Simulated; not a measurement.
W started on an In site in zincblende InP, 64 atoms, charge +3

All numbers come from an electronic-structure code (PAW, plane waves, no spin–orbit coupling) at the single k point (¼, ¼, ¼) without its symmetry partners. The atoms were relaxed with PBEsol in a fixed cell; other functionals are single points on those atoms unless said otherwise. The valence top and gap of the host come from its small cell on a dense mesh, with the band extrema sought between the mesh points, lined up by the mean potential, PBEsol gap 0.57 eV, HSE06 gap 1.44 eV. The charge correction uses an assumed dielectric constant of 12.5.

Cell: a = 11.756 Å, b = 11.756 Å, c = 11.756 Å, α = 90.00°, β = 90.00°, γ = 90.00°.

Nearest atoms after relaxation, from the placed atom (for vacancies from the middle of the vacant sites): P at 2.29 Å, P at 2.33 Å, P at 2.33 Å, P at 2.33 Å.

Chemical potentials μ are those of reference phases of the elements at zero temperature by the same functional (the usual solids, diamond for C, grey Sn, and the molecules H2, N2, O2, F2, Cl2, Br2 and S8).

| functional | E(defect) − E(host) − Σ nμ + q·E_VBM (eV) | monopole (eV) | alignment (eV) | formation energy at E_F = VBM (eV) | moment (μB) | wall time, shared host |
| --- | --- | --- | --- | --- | --- | --- |
| PBEsol | 1.43 | 1.25 | -0.21 | 2.47 | 0 (no spin) | 4.7 s on NVIDIA GB200 (relaxation) |

Estimate the formation energy and moment that HSE06 gives on these atoms.

1.99 eV at E_F = VBM (0.88 eV before the monopole term 1.25 eV and the alignment -0.14 eV), moment 0 (no spin).

How does the monopole term follow by hand for this cubic cell?

q²·α·e²/(4πε₀)/(2εL) with the Madelung constant α = 2.837 and e²/4πε₀ = 14.40 eV·Å: 9 × 2.837 × 14.40 / (2 × 12.5 × 11.756) = 1.25 eV.

HSE06 one-electron levels near the gap (the ten most localised at most), from the host's valence top, not corrected for the charge's images:

```
level (eV)  spin  filling  atoms sharing it  element of the atom with most weight
     -0.27  both     2.00              44.5                                spread
     -0.27  both     2.00              44.5                                spread
      0.77  both     0.00               6.4                                     W
      0.77  both     0.00               6.4                                     W
      1.65  both     0.00              10.2                                     W
```

All elements are taken at their own reference at once; growth conditions shift these energies, within the limits that competing phases set.

The runs had no spin; a d shell or close levels can favour a state with a moment.

One k point and a cell of this size can leave errors of several tenths of an eV in such numbers.
